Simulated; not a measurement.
**Notes on Cs2MnF6**

```yaml
crystal:
  lattice:
    - [0.00000, 4.47216, 4.47216]
    - [4.47216, 0.00000, 4.47216]
    - [4.47216, 4.47216, 0.00000]
  atoms:
    - { symbol: Mn, position: [0.00000, 0.00000, 0.00000] }
    - { symbol: Cs, position: [0.25000, 0.25000, 0.25000] }
    - { symbol: Cs, position: [0.75000, 0.75000, 0.75000] }
    - { symbol: F, position: [0.79458, 0.20542, 0.20542] }
    - { symbol: F, position: [0.20542, 0.79458, 0.79458] }
    - { symbol: F, position: [0.20542, 0.79458, 0.20542] }
    - { symbol: F, position: [0.79458, 0.20542, 0.79458] }
    - { symbol: F, position: [0.20542, 0.20542, 0.79458] }
    - { symbol: F, position: [0.79458, 0.79458, 0.20542] }
```

Level: PBE, collinear spin; 420 eV; 4×4×4 Γ-centred mesh; fermi-dirac occupations (width 0.1 eV); the program, fixed geometry.

Magnetic state (reached from a saved solution, and it need not be the lowest): Mn1 up.

(1) Which atom feels the largest force, and which way?

(2) How large are the moments?

(3) Which element gives electrons and which takes them?

(4) Metal or insulator? Give the gap.

Origin: a known structure type with other elements, at an estimated volume, so it need not be a known compound.

Results:

(1) The largest is on F6 (and as large on other atoms): 0.14 eV/Å, components (0.00, -0.14, 0.00). It makes 0° with the line to a nearest neighbour, Mn1 at 1.84 Å, pointing towards it.

(2) Mn1 +2.70 μB of spin moment in Bader basins; net size 3.00 μB a cell.

(3) Bader charges in e: Cs +0.93, Mn +2.09, F -0.66. In the mean Mn gives up most and F takes most.

(4) The gap is 2.66 eV, indirect or between spins (the least direct gap found is 2.77 eV). A semilocal functional usually gives too small a gap.

The run behind this (9 atoms in its input) needed 40 s of wall time on 2 threads (processor not recorded). The program was a development build.
